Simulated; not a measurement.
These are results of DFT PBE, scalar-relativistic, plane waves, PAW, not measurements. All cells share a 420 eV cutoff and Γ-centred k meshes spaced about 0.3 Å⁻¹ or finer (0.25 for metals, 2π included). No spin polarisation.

Temperature and zero-point effects are left out.

Two forms of Li4Zr3O were relaxed alike.

A.

```
CELL_PARAMETERS angstrom
5.23582 -1.50864 0.00000
5.23582 1.50864 0.00000
-0.38942 0.00000 9.28013
ATOMIC_POSITIONS crystal
Li 0.60872 0.60872 0.04338
Li 0.95201 0.95201 0.18900
Li 0.04799 0.04799 0.81100
Li 0.39128 0.39128 0.95662
Zr 0.22538 0.22538 0.36444
Zr 0.50000 0.50000 0.50000
Zr 0.77462 0.77462 0.63556
O 0.00000 0.00000 0.00000
```

B.

```
CELL_PARAMETERS angstrom
3.20677 0.00000 0.00000
-1.60338 2.77714 0.00000
0.00000 0.00000 17.73486
ATOMIC_POSITIONS crystal
Li 0.00000 0.00000 0.85365
Li 0.66667 0.33333 0.44281
Li 0.33333 0.66667 0.58187
Li 0.66667 0.33333 0.71525
Zr 0.33333 0.66667 0.99582
Zr 0.66667 0.33333 0.14952
Zr 0.33333 0.66667 0.29302
O 0.00000 0.00000 0.07506
```

Task: Which would you expect to be lower, and how large is the difference?

Result: B is lower, by 23 meV/atom. A has space group C2/m (No. 12), 18.3 Å³/atom and no gap on its mesh; B has space group P3m1 (No. 156), 19.7 Å³/atom and no gap. The lower one is the more open, so pressure narrows the difference. In A, Li on its first site has 2 O at 1.92 Å, 1 Li at 2.38 Å, 4 Li at 2.64–2.69 Å, 2 Li at 3.02 Å, 2 Li at 3.45 Å and 2 Zr at 3.52 Å; Zr on a site of symmetry m is surrounded by 7 Zr at 2.96–3.11 Å, 3 Li at 3.23–3.30 Å and 2 Li at 3.52 Å; O has 6 Li at 1.85–1.92 Å; 2 more sites not described. In B, around Li on its first site lie 9 Li at 3.07–3.21 Å and 3 Zr at 3.13 Å; Zr on its first site has 3 O at 2.32 Å, 3 Li at 3.13 Å and 9 Zr at 3.21–3.30 Å; around O lie 6 Zr at 2.27–2.32 Å; 5 more sites not described. Both come from trial cells of a structure search, whose lowest cell (I4/mmm, 18.6 Å³/atom) lies 39 meV/atom below the lower of the two.

For metals, differences of a few meV/atom aren't resolved. Trial moments fell under 0.15 μB along the way in C2/m and P3m1; another start might hold them. With atoms moved at random, A and B came back. Some candidate types were left out of the draw beforehand, so a known form may be missing.

Wall times with 8 atoms in the input, where recorded: PBE single point (2 runs), 14 to 17 s each; PBE cell relaxation (3 runs), 40 s to 2.9 min each. They ran on one thread of Intel Xeon 6975P-C (Granite Rapids). Launch command: `dft run input.yaml --threads 1 --pin off --max-ram 2560MiB --backend cpu --events-out ev --progress --plain --runs-dir out`. Each time covers all that its run computed. The hosts were shared, so the times are rough. The program was a development build.
